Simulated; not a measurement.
Computed with DFT PBE, scalar-relativistic, plane waves, PAW. Cutoff 420 eV, Γ-centred meshes of about 0.25 Å⁻¹ or finer for metals and 0.3 Å⁻¹ for insulators (2π included), Gaussian smearing. No spin polarisation.

Temperature and zero-point effects are left out.

Two forms of Sc4As3 were relaxed alike.

A.

Space group Cmmm (No. 65). a = 7.608 Å, b = 10.764 Å, c = 3.841 Å, α = 90.00°, β = 90.00°, γ = 90.00°
```json
{"atom": "Sc", "site": "4h", "symmetry": "2mm", "x": "0.2488", "y": "0.0000", "z": "0.5000"}
{"atom": "Sc", "site": "4i", "symmetry": "m2m", "x": "0.5000", "y": "0.7488", "z": "0.0000"}
{"atom": "As", "site": "4f", "symmetry": "..2/m", "x": "0.2500", "y": "0.7500", "z": "0.5000"}
{"atom": "As", "site": "2a", "symmetry": "mmm", "x": "0.0000", "y": "0.0000", "z": "0.0000"}
```

B.

Space group I4/mmm (No. 139). a = 5.411 Å, b = 5.411 Å, c = 10.768 Å, α = 90.00°, β = 90.00°, γ = 90.00°
```tsv
atom	site	symmetry	x	y	z
Sc	4e	4mm	0.0000	0.0000	0.2535
Sc	4c	mmm.	0.0000	0.5000	0.0000
As	2b	4/mmm	0.5000	0.5000	0.0000
As	4d	-4m2	0.0000	0.5000	0.2500
```

Question: Which form is favoured at zero pressure, and by what margin per atom?

Answer: A is lower, by 10 meV/atom. A has space group Cmmm (No. 65), 22.5 Å³/atom and no gap on its mesh; B has space group I4/mmm (No. 139), 22.5 Å³/atom and no gap. Counting As atoms around Sc (those within 1.25 times the shortest such distance or 1.15 times the sum of covalent radii; a slash parts the counts of unlike sites), A and B both have Sc 4/5. Both come from trial cells of a structure search, whose lowest cell (I-43d, 19.5 Å³/atom) lies 89 meV/atom below the lower of the two.

For metals, differences of a few meV/atom aren't resolved. Trial moments fell under 0.15 μB along the way in Cmmm and I4/mmm; another start might hold them. With atoms moved at random, A and B came back. Some structure types and database cells were kept out of the candidates from the start, so a known form may be missing.

Wall-clock times, where recorded: PBE single point (2 runs, 7 atoms), 14 to 27 s each; PBE cell relaxation (3 runs, 7 to 14 atoms), 68 s to 2.4 min each. They ran on one thread of Intel Xeon 6975P-C (Granite Rapids). Launch command: `dft run input.yaml --threads 1 --pin off --max-ram 2560MiB --backend cpu --events-out ev --progress --plain --runs-dir out`. The times give a sense of scale, and aren't a controlled comparison. The hosts were shared with other jobs. The program was a development build.
